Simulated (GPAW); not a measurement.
Wanted: an ASE script for a GPAW 26.7.0 run.

```yaml
Task: relaxation of cell and atoms
Functional: PBE
Potentials_or_basis: GPAW PAW data sets (gpaw-data 1.2.1)
Cutoff: 600 eV
Basis: pw
k_mesh: 9 × 9 × 9
Occupations: fermi-dirac, width 0.05 eV
Spin: no spin polarisation
Maxiter: 150
Optimizer: BFGS
Fmax: 0.02 eV/Å
Max_steps: 60
Convergence: density=1e-05 forces=0.0001
```

The structure of NbW lies in NbW.xyz:

```xyz
2
Lattice="0.0000000000 2.6793400000 2.6793400000 2.6793400000 0.0000000000 2.6793400000 2.6793400000 2.6793400000 0.0000000000" Properties=species:S:1:pos:R:3 pbc="T T T"
Nb     0.0000000000      0.0000000000      0.0000000000
W      2.6793400000      2.6793400000      2.6793400000
```

The cell was built by a generator and needn't be a form met in nature.

One way to write it, as run:

run.py

```python
from ase.filters import FrechetCellFilter
from ase.io import read, write
from ase.optimize import BFGS
from gpaw import GPAW, PW

atoms = read('NbW.xyz')

calc = GPAW(mode=PW(600),
            xc='PBE',
            kpts={'size': (9, 9, 9), 'gamma': True},
            occupations={'name': 'fermi-dirac', 'width': 0.05},
            nbands=26,
            convergence={'density': 1e-05, 'forces': 0.0001},
            maxiter=150,
            txt='gpaw.txt')
atoms.calc = calc
opt = BFGS(FrechetCellFilter(atoms), trajectory='relax.traj', logfile='-')
done = opt.run(fmax=0.02, steps=60)
calc.write('gs.gpw')
write('result.traj', atoms)
print('Converged:', done)
print('Cell:', atoms.cell.cellpar().round(4))
print('Volume:', round(atoms.get_volume(), 4))
print(atoms.get_scaled_positions().round(5))
```

Potentials or basis: GPAW PAW data sets (gpaw-data 1.2.1), pw.

The run is started by

```bash
$ OMP_NUM_THREADS=1 python run.py
```

It gave:

```
Relaxed volume                         : 19.18 Å³/atom
Relaxed cell                           : a = 3.786 Å, b = 3.786 Å, c = 3.786 Å, α = 60.00°, β = 60.00°, γ = 60.00°
Space group after relaxing (to 0.05 Å) : Fm-3m (No. 225)
Energy gained by relaxing              : 0.1 meV/atom
Ionic steps                            : 3
Pressure after relaxing                : 0.0 GPa
Band gap on the k mesh                 : none (metal or under the smearing width)
```

Caveat: the real-space grid changes only in steps as the cell moves.

Run time: 77 s on 1 thread of Arm Neoverse V1, with other jobs on the host, peak memory 0.23 GiB.
